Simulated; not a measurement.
**Ligand exchange: C2H5NO + Si(CH3)2(NH2)2 → CH4N2O + Si(CH3)3(NH2)**

Species: C2H5NO (acetamide) `CC(N)=O`, singlet; Si(CH3)2(NH2)2, singlet; CH4N2O (urea) `NC(N)=O`, singlet; Si(CH3)3(NH2), singlet. The partners trade CH3 for NH2: C–CH3 and Si–NH2 bonds give way to C–NH2 and Si–CH3.

Shapes, held fixed at every level: PBE0-D4/def2-TZVP. Flexible molecules stand in one conformer, not always the lowest. Programs: an electronic-structure code. The zero-point and thermal change to 298 K, harmonic and unscaled (PBE0-D4/def2-TZVP), is +0.2 kJ/mol.

```json
{"level": "PBE-D4/def2-TZVPP", "kind": "GGA", "ΔH(298 K) (kJ/mol)": "+29.0", "less CCSD(T)/CBS estimate": "-11.9", "core time (sum over the molecules)": "33 s"}
{"level": "r2SCAN-D4/def2-TZVPP", "kind": "meta-GGA", "ΔH(298 K) (kJ/mol)": "+32.3", "less CCSD(T)/CBS estimate": "-8.6", "core time (sum over the molecules)": "58 s"}
{"level": "B3LYP-D4/def2-TZVPP", "kind": "global hybrid", "ΔH(298 K) (kJ/mol)": "+36.1", "less CCSD(T)/CBS estimate": "-4.8", "core time (sum over the molecules)": "58 s"}
{"level": "wB97M-V/def2-TZVPP", "kind": "range-separated hybrid", "ΔH(298 K) (kJ/mol)": "+35.4", "less CCSD(T)/CBS estimate": "-5.5", "core time (sum over the molecules)": "2.3 min"}
{"level": "wB97X-V/def2-TZVPP", "kind": "range-separated hybrid", "ΔH(298 K) (kJ/mol)": "+33.7", "less CCSD(T)/CBS estimate": "-7.2", "core time (sum over the molecules)": "98 s"}
{"level": "CCSD/def2-SVP", "kind": "coupled cluster or CI", "ΔH(298 K) (kJ/mol)": "+22.8", "less CCSD(T)/CBS estimate": "-18.1", "core time (sum over the molecules)": "–"}
{"level": "CCSD/def2-TZVPP", "kind": "coupled cluster or CI", "ΔH(298 K) (kJ/mol)": "+38.0", "less CCSD(T)/CBS estimate": "-2.9", "core time (sum over the molecules)": "–"}
{"level": "CCSD(T)/CBS estimate", "kind": "coupled cluster or CI", "ΔH(298 K) (kJ/mol)": "+40.9", "less CCSD(T)/CBS estimate": "0.0", "core time (sum over the molecules)": "54 min"}
```

The highest level, CCSD(T)/CBS estimate, gives ΔH(298 K) = +40.9 kJ/mol; the levels span +22.8 to +40.9. The column of differences is taken from that level and isn't an error. No measured value is set beside it here. The CBS estimate extrapolates MP2 from def2-TZVPP and def2-QZVPP and adds CCSD(T) − MP2 in the triple-zeta set, cores frozen. Core time is wall time times threads, on shared x86 and Arm servers, and rough.

Timing: 32 of the runs behind this (inputs of 8 to 16 atoms) took 1.1 s to 3.9 min of wall time each (median 4 s), on 4 to 8 threads of various Arm Neoverse and Intel Xeon processors. For example: PBE-D4/def2-TZVPP single point (4 runs), 1.1 to 1.9 s each; CCSD(T)/def2-SVP single point (4 runs), 1.4 to 6 s each; B3LYP-D4/def2-TZVPP single point (4 runs), 1.6 to 3.8 s each; wB97X-V/def2-TZVPP single point (4 runs), 3.5 to 6 s each; PBE0-D4/def2-TZVP vibrational analysis (4 runs), 42 s to 2.5 min each; CCSD(T)/def2-TZVPP single point (4 runs), 29 s to 3.9 min each. Each time covers all that its run computed. The hosts were shared, and the program was a development build.
